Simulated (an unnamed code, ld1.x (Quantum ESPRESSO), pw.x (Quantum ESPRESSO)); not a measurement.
## iron (diamond): variants of one PAW potential in the solid

* Element: iron
* Generator: ld1.x (Quantum ESPRESSO) 7.5
* Type: PAW
* Functional: PBE
* Relativity: scalar-relativistic
* Frozen core: [Ar]
* Valence charge: 8
* Reference configuration: 3d6 4s1 4p1
* Partial waves: 4s (bound): rcut 2.00, rcutus 2.55 bohr; 4s channel at 4.15 Ry: rcut 2.00, rcutus 2.55 bohr; 4p (bound): rcut 2.65, rcutus 3.65 bohr; 4p channel at 4.55 Ry: rcut 2.65, rcutus 3.65 bohr; 3d (bound): rcut 1.45, rcutus 1.85 bohr; 3d channel at 0.65 Ry: rcut 1.45, rcutus 1.85 bohr
* Local potential: all-electron potential smoothed inside 2.20 bohr (lloc = -1)
* Core correction: a·sin(br)/r model core inside 1.20 bohr
* Augmentation charge: PSQ, inside the norm-conserving radii

Crystal test: diamond Fe in pw.x 7.5, no spin, 9³ k-points, Fermi–Dirac smearing 0.01 Ry, cutoffs set for each file from its atomic test. The reference is all-electron LAPW (unnamed code) with the same functional, mesh and smearing; V0 and B0 come from Birch–Murnaghan fits to the pressures at five volumes. Errors are pseudo minus all-electron; Δ is the rms difference of the E(V) curves that follow from these fits, minima aligned, over ±6 % about the mean V0. Mesh and smearing are coarse, so the numbers serve the comparison and aren't converged zero-temperature values; the lattice is a test structure that the element need not adopt. Spin polarisation and strong correlation are left out, which matters for this element.

All-electron: a0 = 4.878 Å (V0 = 14.51 Å³/atom), B0 = 153.1 GPa.

Base: The largest radius (3.65 bohr) exceeds half the bond length (2.00 bohr), so the spheres overlap, which is one possible source of error among others. Atomic configuration tests: 1 of 7 tests not solved or not reliable.

1 further variants are left out: they gave no file fit for a test, a broken result, the same result as the base, or pressures whose basis-set error rivals the error shown.

| change | cutoffs (Ry) | pw.x | a0 (Å) | a0 error (%) | B0 error (%) | Δ (meV/atom) | mean pressure error (GPa) |
| --- | --- | --- | --- | --- | --- | --- | --- |
| base | 60/480 | converged | 4.860 | -0.37 | -4.3 | 5.4 | -1.62 |
| waves 4p (bound): rcut 2.34, rcutus 2.48 bohr; 4p channel at 4.55 Ry: rcut 2.34, rcutus 2.48 bohr | 60/480 | converged | 4.894 | +0.33 | +0.3 | 4.9 | +1.56 |
| waves 4p (bound): rcut 2.65, rcutus 3.90 bohr; 4p channel at 4.55 Ry: rcut 2.65, rcutus 3.90 bohr | 60/480 | converged | 4.865 | -0.27 | +1.2 | 4.0 | -1.26 |
| waves 4p (bound): rcut 2.65, rcutus 5.14 bohr; 4p channel at 4.55 Ry: rcut 2.65, rcutus 5.14 bohr | 60/480 | failed (cdiaghg: S matrix not positive definite) | – | – | – | – | – |

Task: Give the row for: waves 4p (bound): rcut 2.65, rcutus 4.48 bohr; 4p channel at 4.55 Ry: rcut 2.65, rcutus 4.48 bohr.

Result: pw.x: failed (cdiaghg: S matrix not positive definite).

Time and hardware: 5 of the runs behind this needed 2.4 to 3.5 s of wall time each (median 2.5 s), on one thread (processor not recorded).
